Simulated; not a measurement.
SiSnHF as a chair-type functionalised monolayer was relaxed with 5 functionals, cell and atoms free, the symmetry of the start kept (meshes: PBE 6×6×1, r2SCAN 6×6×1, PBEsol 6×6×1, LDA 6×6×1, HSE06 6×6×1). Spin-unpolarised throughout. Whether this structure exists isn't addressed.

The PBEsol result:
```xyz
4
Lattice="4.3477 0.0000 0.0000 -2.1738 3.7652 0.0000 0.0000 0.0000 31.8055" Properties=species:S:1:pos:R:3 pbc="T T F"
Si    0.0000    2.5101   10.3407
Sn    2.1738    1.2551    9.6728
H     0.0000    2.5101   11.8515
F     2.1738    1.2551    7.7498
```
The sheet repeats along a and b alone.

In-plane lattice: a = 4.348 Å, b = 4.348 Å, γ = 120.0°; thickness between the outer nuclei 4.10 Å. Si is surrounded by 1 H at 1.51 Å and 3 Sn at 2.60 Å; Sn is surrounded by 1 F at 1.92 Å and 3 Si at 2.60 Å; H is surrounded by 1 Si at 1.51 Å and 6 H at 4.35 Å; F is surrounded by 1 Sn at 1.92 Å.

**Question.** How does the cell change with HSE06?

**Answer.** a = 4.349 Å; the area differs by +0.1 % from PBEsol's. Si is surrounded by 1 H at 1.50 Å and 3 Sn at 2.60 Å; Sn is surrounded by 1 F at 1.91 Å and 3 Si at 2.60 Å; H is surrounded by 1 Si at 1.50 Å and 6 H at 4.35 Å (further sites aren't listed).

**Question.** How does the cell change with PBE?

**Answer.** a = 4.397 Å; the area differs by +2.3 % from PBEsol's. Si has 1 H at 1.51 Å and 3 Sn at 2.63 Å; Sn has 1 F at 1.94 Å and 3 Si at 2.63 Å; H has 1 Si at 1.51 Å and 6 H at 4.40 Å (further sites aren't listed).

**Question.** Held at the r2SCAN cell, what mean stress do LDA and PBE find, and does its sign point to their own minimum?

**Answer.** Yes. LDA -0.70 N/m, and its relaxed area is -2.1 % from r2SCAN's; PBE +0.61 N/m, and its relaxed area is +2.0 % from r2SCAN's. Compression counts positive, so a positive stress asks for a larger cell.

Wall times with 4 atoms in the input: LDA single point, 7.5 s; PBE band structure, 12 s; PBEsol relaxation, 13 s; LDA relaxation, 14 s; PBE relaxation, 21 s; r2SCAN relaxation, 34 s; HSE06 relaxation, 8.8 min. They ran on 4 threads of Arm Neoverse V2. Launch command: `dft run input.yaml --threads 4 --pin off --max-ram 5529MiB --backend cpu --events-out ev --progress --plain --runs-dir out`. The times give a sense of scale, and aren't a controlled comparison. The hosts were shared, and the program was a development build.
